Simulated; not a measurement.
**A strain series on TlI (zincblende): isotropic on every length**

Zincblende TlI, relaxed with r2SCAN, then strained (isotropic on every length; changes of length per length, axes as in the cell below) with the atoms relaxed again within the symmetry that is left. It is cubic, F-43m (No. 216); conventional cell a = 7.887 Å, 61.32 Å³ an atom. Tl is surrounded by 4 I at 3.42 Å; I is surrounded by 4 Tl at 3.42 Å. The calculation is spin-unpolarised, and the structure need not be a phase that has been made.

```
Tl I
1.0
     0.00000    3.94330    3.94330
     3.94330    0.00000    3.94330
     3.94330    3.94330    0.00000
Tl I
1 1
Direct
  0.00000 0.00000 0.00000
  0.25000 0.25000 0.25000
```

Gaps are the least over each mesh (PBE 6×6×6, r2SCAN 6×6×6, HSE06 4×4×4 when unstrained) and the special points, which keep their unstrained names; stress is the change from the unstrained cell, compression positive.

```tsv
strain (%)	gap, PBE (eV)	gap, r2SCAN (eV)	gap, HSE06 (eV)	edges, HSE06	mean stress, r2SCAN (GPa)	energy rise, r2SCAN (meV/atom)
-4.95	2.264	2.532	2.886	W → X	+2.18	51.3
-1.87	2.511	2.815	3.177	W → X	+0.65	6.5
-0.5	2.598	2.917	3.282	W → X	+0.16	0.5
0.0	2.626	2.951	3.317	W → X	0.00	0.0
+0.38	2.646	2.975	3.342	W → X	-0.11	0.2
+5.81	2.834	3.212	3.591	W → X	-1.13	46.9
+5.85	2.835	3.213	3.592	W → X	-1.14	47.5
```

Between zero and the nearest strains the slope of the HSE06 gap against strain is +0.070 eV per percent for negative and +0.066 for positive strain.

Spin-orbit coupling is left out; in compounds of Pb, Bi, Tl or Hg it can lower a gap by up to about 1 eV, split its edges or invert the bands.

The meshes of the hybrids are coarse, so their gaps aren't converged to the digits shown.

For some runs the program warns that the potential is rough where the density is thin, which bears on the empty states there.

Wall time of the runs with 2 atoms in the input: PBE single point (7 runs), 0.58 to 3.2 s each; r2SCAN single point (7 runs), 1.3 to 5.6 s each; HSE06 single point (7 runs), 18 to 60 s each. They ran on 4 threads of AMD EPYC 9R45 (Zen 5) or Arm Neoverse N1 (where recorded). Launch command of the longest: `dft run input.yaml --threads 4 --pin off --max-ram 3686MiB --backend cpu --events-out ev --progress --plain --runs-dir out`. The times give a sense of scale, and aren't a controlled comparison. Some hosts were shared with other jobs. The program was a development build.
